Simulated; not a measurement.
# Ta3TiGe8: rattling a relaxed structure

The structure comes from a generated guess, relaxed at this level; another structure or a mixture of phases may lie lower.

Computed with DFT PBE, scalar-relativistic, plane waves, PAW. Settings: cutoff 420 eV, Γ-centred mesh 6×6×8 on the computed 12-atom cell, Gaussian smearing of 0.10 eV; no spin polarisation.

The cell below (12 atoms, space group C222 (No. 21)) is relaxed within its symmetry.

```yaml
crystal:
  lattice:
    - [4.38360, -4.44137, 0.00000]
    - [4.38360, 4.44137, 0.00000]
    - [0.00000, 0.00000, 5.05992]
  atoms:
    - { symbol: Ti, position: [0.00000, 0.00000, 0.00000] }
    - { symbol: Ta, position: [0.50000, 0.00000, 0.74924] }
    - { symbol: Ta, position: [0.00000, 0.50000, 0.25076] }
    - { symbol: Ta, position: [0.50000, 0.50000, 0.50000] }
    - { symbol: Ge, position: [0.33513, 0.83866, 0.24666] }
    - { symbol: Ge, position: [0.83866, 0.33513, 0.75334] }
    - { symbol: Ge, position: [0.66487, 0.16134, 0.24666] }
    - { symbol: Ge, position: [0.16134, 0.66487, 0.75334] }
    - { symbol: Ge, position: [0.15995, 0.15995, 0.50000] }
    - { symbol: Ge, position: [0.66126, 0.66126, 0.00000] }
    - { symbol: Ge, position: [0.84005, 0.84005, 0.50000] }
    - { symbol: Ge, position: [0.33874, 0.33874, 0.00000] }
```

For the test it was strained at random (σ = 1.5 % a component), the atoms were moved at random (σ = 0.05 Å), and all was relaxed again on a coarse 4×4×4 mesh (in the run’s order of axes) with 0.20 eV smearing, with no symmetry imposed.

Spin–orbit coupling, which can matter for Ta, is left out.

**Question.** Is the structure stable against such a distortion?

**Answer.** It returns, within 1 meV/atom of the unmoved cell on that mesh and with the same symmetry when read at 0.1 Å. So it is stable against the distortions that fit this cell and that this random move excites. Modes that don't fit the cell aren't tested.

Wall times with 12 atoms in the input, where recorded: PBE single point, 11 s; PBE cell relaxation (2 runs), 2.5 to 4.1 min each. They ran on 4 threads of Arm Neoverse V1. Launch command: `dft run input.yaml --threads 4 --pin off --max-ram 8192MiB --backend cpu --events-out ev --progress --plain --runs-dir out`. The times give a sense of scale, and aren't a controlled comparison. The hosts were shared, and the program was a development build.
